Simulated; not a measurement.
Theory: DFT PBE, scalar-relativistic, plane waves, PAW. Cutoff 420 eV, Γ-centred meshes of about 0.25 Å⁻¹ or finer for metals and 0.3 Å⁻¹ for insulators (2π included), Gaussian smearing. Collinear spin where magnetic atoms keep a moment.

These are static total energies at zero pressure.

Compare these two cells of Li2RuBr3, each relaxed at this level.

A. (ferromagnetic moments up to 1.4 μB)

Space group R-3m:H (No. 166). a = 7.586 Å, b = 7.586 Å, c = 9.824 Å, α = 90.00°, β = 90.00°, γ = 120.00°
```json
{"atom": "Li", "site": "6c", "symmetry": "3m", "x": "0.3333", "y": "0.6667", "z": "0.3886"}
{"atom": "Ru", "site": "3a", "symmetry": "-3m", "x": "0.0000", "y": "0.0000", "z": "0.0000"}
{"atom": "Br", "site": "9d", "symmetry": ".2/m", "x": "0.8333", "y": "0.1667", "z": "0.1667"}
```

B. (ferromagnetic moments up to 1.8 μB)

Space group P-4m2 (No. 115). a = 3.711 Å, b = 3.711 Å, c = 10.853 Å, α = 90.00°, β = 90.00°, γ = 90.00°
| atom | site | symmetry | x | y | z |
| --- | --- | --- | --- | --- | --- |
| Li | 2g | 2mm. | 0.5000 | 0.0000 | 0.6043 |
| Ru | 1b | -4m2 | 0.5000 | 0.5000 | 0.0000 |
| Br | 2g | 2mm. | 0.5000 | 0.0000 | 0.3613 |
| Br | 1a | -4m2 | 0.0000 | 0.0000 | 0.0000 |

**Question.** Which form is favoured at zero pressure, and by what margin per atom?

**Answer.** B is lower, by 69 meV/atom. A has space group R-3m (No. 166), 27.2 Å³/atom and no gap on its mesh; B has space group P-4m2 (No. 115), 24.9 Å³/atom and no gap. Counting Br atoms around Li and Ru (those within 1.25 times the shortest such distance or 1.15 times the sum of covalent radii), A has Li 3, Ru 6 and B has Li 5, Ru 4. In A, around Li lie 3 Br at 2.45 Å and 1 Ru at 2.73 Å; Ru is surrounded by 2 Li at 2.73 Å and 6 Br at 2.73 Å; Br is surrounded by 2 Li at 2.45 Å and 2 Ru at 2.73 Å. In B, Li has 5 Br at 2.64–2.65 Å; around Ru lie 4 Br at 2.62 Å; around Br on a site of symmetry 2mm lie 5 Li at 2.64–2.65 Å; 1 more site not described. Both come from trial cells of a structure search, whose lowest cell (P-3m1, 21.0 Å³/atom) lies 49 meV/atom below the lower of the two.

No dispersion correction is applied, so the spacing and binding between layers, chains or molecules are poorly described (P-4m2), and this can change margins and order among such cells. Another magnetic order may lie lower. Cells relaxed within their symmetry can be saddle points. Some candidate types were left out of the draw beforehand, so a known form may be missing.

Run times: 3 of the runs behind this (PBE cell relaxation; inputs of 6 atoms) took 14 to 84 s of wall time each, on one thread of AMD EPYC 9R45 (Zen 5). Launch command: `dft run input.yaml --threads 1 --pin off --max-ram 2560MiB --backend cpu --events-out ev --progress --plain --runs-dir out`. The hosts were shared, and the program was a development build.
